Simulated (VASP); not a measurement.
# Ti2AlC: density of states with r2SCAN

The system is Ti2AlC.

```
Ti Al C
1.0
     3.05873    0.00000    0.00000
    -1.52937    2.64894    0.00000
     0.00000    0.00000   13.69974
Ti Al C
4 2 2
Cartesian
  0.0000 1.7660 1.1484
  1.5294 0.8830 12.5513
  1.5294 0.8830 7.9983
  0.0000 1.7660 5.7015
  0.0000 1.7660 10.2748
  1.5294 0.8830 3.4249
  0.0000 0.0000 13.6997
  0.0000 0.0000 6.8499
```

The cell was built by a generator and needn't be a form met in nature.

| Quantity | Value |
| --- | --- |
| Program | VASP 6.6.1 |
| Task | density of states |
| Functional | r2SCAN |
| Potentials or basis | VASP PAW PBE potentials, release 64 (Ti_sv, Al, C) |
| Cutoff | 520 eV |
| k mesh | 16 × 16 × 4 |
| Occupations | tetrahedron |
| Spin | no spin polarisation |
| Further INCAR settings | ALGO = Normal; EDIFF = 1e-06; NBANDS = 41 |

- Pressure: 0.0 GPa
- Largest force: 0.008 eV/Å
- Band gap on the k mesh: none (metal or under the smearing width)
- Valence electrons inside the program's atomic spheres: Ti 10.32; Al 0.81; C 2.47

Forces on the atoms (eV/Å):
```
Ti   0.000  0.000 -0.008
Ti   0.000  0.000  0.008
Ti   0.000  0.000 -0.008
Ti   0.000  0.000  0.008
Al   0.000  0.000  0.000
Al   0.000  0.000  0.000
C    0.000  0.000  0.000
C    0.000  0.000  0.000
```

Stress tensor (GPa, compression positive):
```
-0.08  0.00  0.00
 0.00 -0.08  0.00
 0.00  0.00  0.13
```

Levels at points of the mesh, in eV from the Fermi level:
```
           k point  band 30  band 31  band 32  band 33  band 34  band 35
(0.00, 0.00, 0.00)     0.81     1.05     1.05     1.07     1.07     1.85
(0.50, 0.00, 0.00)    -1.27    -0.90    -0.88     1.72     2.23     2.27
(0.00, 0.00, 0.50)     0.65     1.06     1.06     1.06     1.06     1.87
(0.50, 0.00, 0.50)    -1.29    -0.89    -0.89     1.99     1.99     2.37
```

States per cell in windows of 0.5 eV (zero at the Fermi level; states under -8 eV left out):
| from (eV) | total | Ti1_d | Ti2_d | Ti3_d | Ti4_d | C7_p | C8_p |
| --- | --- | --- | --- | --- | --- | --- | --- |
| -8.0 | 0.36 | 0.00 | 0.00 | 0.00 | 0.00 | 0.00 | 0.00 |
| -7.5 | 0.43 | 0.00 | 0.00 | 0.00 | 0.00 | 0.00 | 0.00 |
| -7.0 | 0.38 | 0.00 | 0.00 | 0.00 | 0.00 | 0.00 | 0.00 |
| -6.5 | 0.40 | 0.01 | 0.01 | 0.01 | 0.01 | 0.00 | 0.00 |
| -6.0 | 0.46 | 0.01 | 0.01 | 0.01 | 0.01 | 0.01 | 0.01 |
| -5.5 | 1.13 | 0.04 | 0.04 | 0.04 | 0.04 | 0.07 | 0.07 |
| -5.0 | 1.33 | 0.05 | 0.05 | 0.05 | 0.05 | 0.11 | 0.11 |
| -4.5 | 2.20 | 0.10 | 0.10 | 0.10 | 0.10 | 0.19 | 0.19 |
| -4.0 | 1.86 | 0.09 | 0.09 | 0.09 | 0.09 | 0.15 | 0.15 |
| -3.5 | 3.48 | 0.23 | 0.23 | 0.23 | 0.23 | 0.40 | 0.40 |
| -3.0 | 3.40 | 0.28 | 0.28 | 0.28 | 0.28 | 0.41 | 0.41 |
| -2.5 | 1.27 | 0.10 | 0.10 | 0.10 | 0.10 | 0.12 | 0.12 |
| -2.0 | 1.47 | 0.08 | 0.08 | 0.08 | 0.08 | 0.03 | 0.03 |
| -1.5 | 3.57 | 0.31 | 0.31 | 0.31 | 0.31 | 0.05 | 0.05 |
| -1.0 | 2.95 | 0.33 | 0.33 | 0.33 | 0.33 | 0.02 | 0.02 |
| -0.5 | 1.55 | 0.22 | 0.22 | 0.22 | 0.22 | 0.01 | 0.01 |
| 0.0 | 1.37 | 0.21 | 0.21 | 0.21 | 0.21 | 0.01 | 0.01 |
| 0.5 | 1.96 | 0.32 | 0.32 | 0.32 | 0.32 | 0.02 | 0.02 |
| 1.0 | 2.12 | 0.39 | 0.39 | 0.39 | 0.39 | 0.01 | 0.01 |
| 1.5 | 3.75 | 0.68 | 0.68 | 0.68 | 0.68 | 0.03 | 0.03 |
| 2.0 | 2.76 | 0.51 | 0.51 | 0.51 | 0.51 | 0.02 | 0.02 |
| 2.5 | 4.62 | 0.92 | 0.92 | 0.92 | 0.92 | 0.04 | 0.04 |
| 3.0 | 3.51 | 0.69 | 0.69 | 0.69 | 0.69 | 0.05 | 0.05 |
| 3.5 | 0.34 | 0.07 | 0.07 | 0.07 | 0.07 | 0.00 | 0.00 |
| 4.0 | 0.00 | 0.00 | 0.00 | 0.00 | 0.00 | 0.00 | 0.00 |
| 4.5 | 0.00 | 0.00 | 0.00 | 0.00 | 0.00 | 0.00 | 0.00 |
| 5.0 | 0.00 | 0.00 | 0.00 | 0.00 | 0.00 | 0.00 | 0.00 |
| 5.5 | 0.00 | 0.00 | 0.00 | 0.00 | 0.00 | 0.00 | 0.00 |

Run time: 3.1 min on 8 MPI ranks on Intel(R) Xeon(R) 6975P-C (Granite Rapids) (shared host), peak memory 0.52 GiB a rank.

Caveat: the PAW data sets were made with another functional, which shifts forces and pressure a little; tetrahedron occupations give inexact forces and stress in metals.
